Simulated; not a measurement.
## CdO with Pb replacing Cd — gradients around a point defect

Defect: Pb replacing Cd, neutral cell, 54 atoms; a supercell of CdO (rock salt type, Fm-3m) built from an entry of the Crystallography Open Database (COD), with the ions relaxed around the defect (PBE).

```cif
data_Cd26PbO27
_symmetry_space_group_name_H-M 'Fm-3m'
_symmetry_Int_Tables_number 225
_cell_length_a 14.0970
_cell_length_b 14.0970
_cell_length_c 14.0970
_cell_angle_alpha 90.000
_cell_angle_beta 90.000
_cell_angle_gamma 90.000
loop_
_atom_site_label
_atom_site_type_symbol
_atom_site_symmetry_multiplicity
_atom_site_Wyckoff_symbol
_atom_site_fract_x
_atom_site_fract_y
_atom_site_fract_z
Pb Pb 4 a 0.0000 0.0000 0.0000
Cd2 Cd 48 h 0.1682 0.1682 0.0000
Cd5 Cd 32 f 0.3333 0.1667 0.1667
Cd15 Cd 24 e 0.5000 0.5000 0.3344
O28 O 32 f 0.1664 0.1664 0.1664
O30 O 24 e 0.5000 0.5000 0.1706
O32 O 48 i 0.5000 0.3333 0.3333
O41 O 4 b 0.5000 0.5000 0.5000
```

One atom of each set is listed; the run and its k-mesh use a cell of 54 atoms with edges of 9.97, 9.97, 9.97 Å.

All values are calculated (DFT, r2SCAN, plane waves and PAW, scalar-relativistic, 500 eV cutoff, Γ-centred 3×3×3 k-points, Fermi–Dirac smearing 0.01 eV), not measured.

C_Q = eQV_zz/h, which is 24.18 MHz for Q = 1 b and V_zz = 10²¹ V/m²; η = (V_xx − V_yy)/V_zz.

Moments used: Q(17O) = -25.58 mb. A dash for C_Q marks nuclei without such a moment.

Question: List the sites by distance from the defect with their parameters.

Answer: The run is not spin-polarised.

```
site  atoms alike  distance (Å)  to the next image (Å)  V_zz (10²¹ V/m²)     η  C_Q (MHz)
  Pb            1          0.00                   9.97              0.00     –          –
 O30            6          2.40                   8.44            -0.061  0.00      0.037
 Cd2           12          3.35                   6.61              0.88  0.00          –
 O28            8          4.06                   7.05            -0.035  0.00      0.022
Cd15            6          4.71                   7.42             -1.13  0.00          –
 O32           12          5.25                   5.25             -0.51  0.68      0.315
 Cd5            8          5.76                   5.76             0.054  0.00          –
 O41            1          7.05                   7.05              0.00     –          0
```

In the pure host every site is cubic and has no gradient, so all of these come from the defect and its images; values under about 0.05 can also be noise of the relaxation.

The impurity has 6 O at 2.40 Å.

The defect repeats with the cell of 54 atoms, so it feels its images. O32, Cd5 and O41 lie about as near to a second image as to the first, so V_zz and η there (zeros too) aren't those beside a lone defect. The relaxation keeps the site symmetry m-3m of the start, so the impurity can't leave its site; a start off the site could end lower. Without spin–orbit coupling the gradients at and beside Pb can be off by some per cent, at some sites by more. With a gap of 0.6 eV on this mesh, small gradients can still move by 0.1 × 10²¹ V/m² or more as the k-mesh gets denser.

Run time: the run behind this (54 atoms in its input) took 94 s of wall time on 4 threads of Intel Xeon Platinum 8175M (Skylake/Cascade Lake). Command: `dft run input.yaml --threads 4 --pin off --max-ram 8192MiB --backend cpu --events-out ev --progress --plain --runs-dir out`. The machine was shared, and the program was a development build.
